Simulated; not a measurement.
# WC (Cmmm): reference runs

Reference runs on WC: the cell as given.

All numbers are computed with an electronic-structure code; they aren't measurements. Logs are shortened: lines on timing, memory, paths and dates and some standing lists are left out, and cuts for length are marked.

## (1) The cell of the first run

Symmetry: Cmmm, No. 65, orthorhombic system. The conventional cell has a = 3.281 Å, b = 4.236 Å, c = 4.309 Å, α = 90.00°, β = 90.00°, γ = 90.00°. Around W (site symmetry mmm) lie 4 W at 2.68 Å and 8 C at 2.71 to 3.02 Å. Around C (site symmetry mmm) lie 4 C at 2.68 Å and 8 W at 2.71 to 3.02 Å.

The cell was built by a generator and needn't be a form met in nature.

## (2) Single point, PBE (as made, not relaxed: species swapped into the SbPb type (Cmmm, No. 65))

input.yaml

```yaml
crystal:
  lattice:
    - [1.64034611, -2.1180379, 0.0]
    - [1.64034611, 2.1180379, 0.0]
    - [0.0, 0.0, 4.3094211]
  atoms:
    - { symbol: W, position: [0.5, 0.5, 0.5] }
    - { symbol: C, position: [0.0, 0.0, 0.0] }
hamiltonian:
  xc: pbe
  pseudopotentials: { kind: paw }
kpoints:
  mp_grid: { grid: [10, 10, 6] }
scf:
  occupations: { method: fermi_dirac, width: 0.05 }
output:
  forces: true
  stress: true
  eigenvalues: true
  write_density: true
  write_potential: true
  elf: true
  volumetric_format: npy
```

Potentials or basis: built-in PAW.

On the command line:

```console
$ dft run input.yaml --threads 2 --pin off --max-ram 5632MiB --backend cpu --events-out ev --progress --plain --runs-dir out
```

The program printed:

```text
Warning: RAYON_NUM_THREADS=2 ignored (pool sized by the plan → 2); use --threads N
Engine: dft, aarch64-unknown-linux-gnu
Pseudopotentials: kind: paw
Pseudopotential: W, paw, valence charge 14, recommended cutoff 420 eV (normal), W.paw
Pseudopotential: C, paw, valence charge 4, recommended cutoff 420 eV (normal), C.paw
Functional definition: PBE
  parameter kappa = 0.804
  parameter beta = 0.06672455060314922
  exchange = pbe_x(kappa = kappa, mu = beta*pi^2/3)
  correlation = pbe_c(beta = beta)
Crystal: 2 atoms, lattice volume = 29.945 Å³
Basis set: ecut = 420 eV, 577 PW (Γ), exchange–correlation on 36×36×60 points (8 copies of the dense FFT grid, shifted against one another)
Bands: 13, of which v1, the nominal top of the filled ones, is band 9 counted from 1 (8 counted from 0)
Symmetry: 8 space group operations
Space group: Cmmm (ITA 65), of the structure as read, at distance tolerance 3.1e-5 Å
k-points: 124 of 600
Non-local potential: W, projectors of the file, l = 0: 3, l = 1: 2, l = 2: 2, l = 3: 1
Non-local potential: C, projectors of the file, l = 0: 2, l = 1: 2, l = 2: 1
PAW form: soft (Blöchl's): semilocal exchange-correlation on the pseudo side does not see the compensation charge
PAW one-centre angular grid: W, 590 points (default); XC on 64 Gauss nodes
PAW one-centre angular grid: C, 110 points (default); XC on 64 Gauss nodes
Initial density: superposition of atomic densities (neutral atoms: chi_scale 0, normalization atom), corrected by the library's trained network
Initial wavefunctions: pseudopotential atomic-orbital guess
Functional: x = pbe(κ = 0.804, μ = 0.2195149727645171), c = pbe(β = 0.06672455060314922)
SCF iter   1: F=—  HF=-10630.282866 eV  |F-HF|=—  |Δ(HF+E_count)|=         —  Δρ=7.68e-3  dr2=1.31e-2  ethr=1.77e-3  ⟨swp⟩=5.3  Hψ=7851  notcnv=0
preconditioner: auto → none  [metal: Δε(μ)=0.035 eV  Ē_g=6.205 eV  σ=0.050 eV  W_gap=0.18  n_scr=6 (ndim 8)  ℏωp=21.5 eV  f_vac=0.000  D(μ)=1.75/eV (n_scr^D=18)  sad-step TF]
SCF iter   2: F=—  HF=-10630.282772 eV  |F-HF|=—  |Δ(HF+E_count)|=   9.37e-5  Δρ=4.48e-3  dr2=5.16e-3  ethr=7.27e-5  ⟨swp⟩=1.1  Hψ=2615  notcnv=0
SCF iter   3: F=—  HF=-10630.282468 eV  |F-HF|=—  |Δ(HF+E_count)|=   3.04e-4  Δρ=2.80e-4  dr2=1.63e-5  ethr=2.87e-5  ⟨swp⟩=1.4  Hψ=1687  notcnv=0
SCF iter   4: F=—  HF=-10630.282486 eV  |F-HF|=—  |Δ(HF+E_count)|=   1.75e-5  Δρ=9.71e-5  dr2=3.21e-6  ethr=9.08e-8  ⟨swp⟩=2.6  Hψ=2660  notcnv=0
iter 5 did not close the SCF: its close was put off for the readings that it lacked (scf_convergence_deferred on its scf_iter line)
SCF iter   5: F=-10630.282485 eV  HF=-10630.282485 eV  |F-HF|=5.49e-9  |Δ(HF+E_count)|=   3.82e-7  Δρ=1.47e-5  dr2=2.86e-8  ethr=1.78e-8  ⟨swp⟩=2.5  Hψ=2563  notcnv=0
SCF iter   6: F=-10630.282485 eV  HF=-10630.282485 eV  |F-HF|=2.13e-10  |Δ(HF+E_count)|=   1.03e-8  Δρ=1.97e-6  dr2=3.52e-10  ethr=1.59e-10  ⟨swp⟩=5.6  Hψ=8957  notcnv=0
SCF 1 converged in 6 iterations: F = -10630.282485 eV  dr2 = 3.52e-10
SCF converged after 6 iterations
Free energy (F): -10630.282485 eV
Harris-Foulkes:  -10630.282485 eV  (|F-HF|=2.13e-10)
Internal energy: -10630.267803 eV  (E = F + TS)
E sigma→0 (E₀):  -10630.275144 eV
Entropy (-TS):   -0.014682 eV (-7.341 meV/atom)
Fermi energy:    13.701175 eV
--- Per-component energies (eV) ---
  E_band       = -178.119669
  E_kinetic    = 517.395768
  E_local      = -1022.352143  (includes V_loc(G=0)·N_el)
  E_nonlocal   = 29.440809
  E_hartree    = 357.814241
  E_xc         = -308.072702
  E_vxc        = -289.167996  (∫ρ·V_xc dr)
  E_paw        = -8659.653578  (= ΣΔE_a)
  E_vpaw       = -129.064541  (= ΣTr[D̂ρ^β])
  E_aug_tail   = -0.000072  (compensation charges beyond the density's cutoff)
  E_ewald      = -1544.840126
  E_smearing   = -0.014682  (= −TS)
  E_closure    = 0.000000  (closes the sum)
  Σ components = -10630.282485   (vs F -10630.282485, Δ=0.00e0)
--- Forces (eV/Å), atoms counted from 1 ---
  atom   1  W      0.00000000     0.00000000     0.00000000
  atom   2  C     -0.00000000     0.00000000     0.00000000
  max |Σ_I F_I| component: 6.21e-30 eV/Å
--- Stress (GPa, compression-positive) ---
      -35.297335       0.000000       0.000000
        0.000000      -2.739025       0.000000
        0.000000       0.000000     -58.755316
  P = ⅓ Tr σ = -32.2639 GPa (-322.639 kbar)
--- Band table (eV; the first three rows and the last of 124) ---
  k-point 0: bands = ["-61.0062", "-25.3468", "-24.7032", "-24.4431", "1.4146", "8.1148", "10.2892", "10.4972", "15.5245", "15.7710", "15.8136", "16.3677", "16.4162"]
  k-point 1: bands = ["-61.0062", "-25.3487", "-24.7031", "-24.4431", "1.6018", "7.4672", "10.2956", "10.7049", "14.7154", "16.0965", "16.1603", "16.7474", "16.7948"]
  k-point 2: bands = ["-61.0062", "-25.3523", "-24.7030", "-24.4430", "2.0611", "6.3395", "10.3085", "10.9457", "14.1160", "15.8381", "16.2716", "17.2536", "17.7093"]
  k-point 123: bands = ["-60.8545", "-25.6554", "-25.3360", "-25.1222", "6.3354", "8.0170", "8.6892", "10.8312", "13.9217", "14.7753", "16.3545", "17.3314", "17.8700"]
```

rho_z.tsv:

```text
# z_ang	rho[e/angstrom^3]
# format = dft-planar-average/11
# lattice	1.640346110	-2.118037900	0.000000000
# lattice	1.640346110	2.118037900	0.000000000
# lattice	0.000000000	0.000000000	4.309421100
# sites	2
# site	74	1.640346110	0.000000000	2.154710550
# site	6	0.000000000	0.000000000	0.000000000
0.000000	4.520888e-1
0.143647	4.438878e-1
0.287295	4.147982e-1
0.430942	3.640188e-1
0.574589	3.051329e-1
0.718237	2.559268e-1
[... 22 lines left out ...]
4.022126	4.147982e-1
4.165774	4.438878e-1
```

v_z.tsv:

```text
# z_ang	v_es[eV]	v_tot[eV]
# format = dft-planar-average/11
# xc	pbe
# density_cutoff_ev	1680
# datasets	W=:simpson_from_first_knot:soft	C=:simpson_from_first_knot:soft
# lattice	1.640346110	-2.118037900	0.000000000
# lattice	1.640346110	2.118037900	0.000000000
# lattice	0.000000000	0.000000000	4.309421100
# sites	2
# site	74	1.640346110	0.000000000	2.154710550
# site	6	0.000000000	0.000000000	0.000000000
0.000000	4.832351e0	-6.620066e0
0.143647	5.716675e0	-5.640882e0
0.287295	7.968961e0	-3.131518e0
0.430942	1.074315e1	-1.050945e-2
0.574589	1.311495e1	2.756052e0
0.718237	1.427470e1	4.299469e0
[... 22 lines left out ...]
4.022126	7.968961e0	-3.131518e0
4.165774	5.716675e0	-5.640882e0
```

Wall time 2.4 s (2 threads of Arm Neoverse V1, shared host); peak memory 0.33 GiB.

What came out:

```yaml
Free_energy: -10630.2825 eV
Pressure: -32.3 GPa
Band_gap_on_the_k_mesh: none (metal or under the smearing width)
```

Levels at points of the mesh, in eV from the Fermi level:
```tsv
k point	band 5	band 6	band 7	band 8	band 9	band 10	band 11	band 12	band 13
(0.00, 0.00, 0.00)	-12.29	-5.59	-3.41	-3.20	1.82	2.07	2.11	2.67	2.72
(0.00, 0.00, -0.50)	-11.34	-7.93	-3.39	-2.67	0.21	2.04	2.59	3.68	4.41
(0.00, -0.50, 0.00)	-9.09	-5.83	-4.81	-3.70	1.85	1.88	2.59	3.51	4.34
(0.00, -0.50, -0.50)	-9.63	-4.48	-3.93	-2.48	-0.67	0.23	2.21	2.37	2.62
(-0.50, -0.50, 0.00)	-8.28	-3.74	-3.30	-2.61	-0.89	-0.73	-0.19	1.01	6.06
(-0.50, -0.50, -0.50)	-7.37	-5.68	-5.01	-2.87	0.22	1.07	2.65	3.63	4.17
```

Caveat: the pressure on the cell as given is tens of GPa. The run has no spin-orbit coupling, so splittings on W are missing.
